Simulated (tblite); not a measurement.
## Rb$_{3}$Sb: one setting at a time in tblite

Simulated with tblite 0.8.0. This is a test of settings. The cell was built from a prototype and was relaxed with r2SCAN in plane waves (unnamed code). Not every such cell is a known phase. All runs are without spin polarisation.

Space group Fm-3m (No. 225), cubic; a = 8.836 Å in the conventional setting, 43.12 Å³ an atom. Around Rb lie 4 Rb at 3.83 Å and 4 Sb at 3.83 Å; around Rb lie 8 Rb at 3.83 Å and 6 Sb at 4.42 Å; around Sb lie 14 Rb at 3.83–4.42 Å.

The base run uses GFN2-xTB on a cluster of 16 atoms.

```python
import json
from ase import Atoms
from ase.build import make_supercell
from ase.units import Bohr, GPa, Hartree
from tblite.interface import Calculator

atoms = Atoms(['Rb', 'Rb', 'Rb', 'Sb'],
              cell=[[0.0, 4.41815949, 4.41815949], [4.41815949, 0.0, 4.41815949], [4.41815949, 4.41815949, 0.0]],
              scaled_positions=[[0.25, 0.25, 0.25], [0.75, 0.75, 0.75], [0.5, 0.5, 0.5], [0.0, 0.0, 0.0]],
              pbc=True)
cluster = make_supercell(atoms, [[-1, 1, 1], [1, -1, 1], [1, 1, -1]])
calc = Calculator('GFN2-xTB', cluster.numbers, cluster.positions / Bohr, lattice=cluster.cell[:] / Bohr, periodic=cluster.pbc)
calc.set('temperature', 0.02 / Hartree)
calc.set('max-iter', 150)
res = calc.singlepoint()
levels = res.get('orbital-energies') * Hartree
nv = round(res.get('orbital-occupations').sum() / 2)
cells = len(cluster) // len(atoms)
out = {'energy_per_cell': res.get('energy') * Hartree / cells, 'homo': levels[nv - 1], 'lumo': levels[nv],
       'stress': (-res.get('virial') * Hartree / cluster.get_volume() / GPa).tolist(), 'charges': res.get('charges')[:len(atoms)].tolist(), 'electrons': 2 * nv / cells}
json.dump(out, open('results.json', 'w'))
for key, value in out.items():
    print(key, value)
```

Command: `python run.py`. It took 1 s on 1 thread of Arm Neoverse V2 (shared host), peak memory 0.092 GiB.

It converged with a gap of 3.67 eV and a pressure of 4.93 GPa (positive in compression). xTB was fitted to molecules, so gaps, charges and pressures of solids can be far off.

Each further run moved one setting: method (Hamiltonian); temperature (electronic temperature in eV); mixer-damping (damping of the charge mixer); max-iter (limit on cycles); cluster (size of the cluster in conventional cells). Changes are from the base run, which isn't itself converged in every setting; energies of another Hamiltonian, functional, basis or charge aren't compared, and those at a high electronic temperature are mostly its entropy term.

| setting | how it ended | gap change (eV) | energy change (meV/atom) | pressure change (GPa) | time (s) |
| --- | --- | --- | --- | --- | --- |
| method = IPEA1-xTB | converged | -3.67 | – | -0.81 | 0.81 |
| temperature = 0.1 | converged | 0.00 | 0.0 | 0.00 | 1 |
| mixer-damping = 0.1 | converged | 0.00 | 0.0 | 0.00 | 1 |
| max-iter = 5 (poor on purpose) | not converged | – | – | – | 1 |
| cluster = 2x2x2 | converged | -0.86 | -140.6 | -0.60 | 8.5 |

temperature = 0.1 changes nothing that matters here. mixer-damping = 0.1 changes nothing that matters here. With max-iter = 5 the cycle ended unconverged.

The end of the log, shortened, for max-iter = 5:

```
------------------------------------------------------------
  cycle        total energy    energy error   density error
------------------------------------------------------------
      1     -9.106487595600  -9.2419072E+00   4.4273821E-01
      2     -9.755603901424  -6.4911631E-01   2.1835718E-01
      3     -10.22990335513  -4.7429945E-01   2.6366976E-01
      4     -11.79646432296  -1.5665610E+00   1.8380897E-01
      5     -10.84352890623   9.5293542E-01   2.5508695E-01
------------------------------------------------------------
 total:                                   0.447 sec
tblite.exceptions.TBLiteRuntimeError: SCF not converged in 5 cycles
```

Spin-orbit coupling is left out, which matters wherever the heavy atoms make up the band edges.
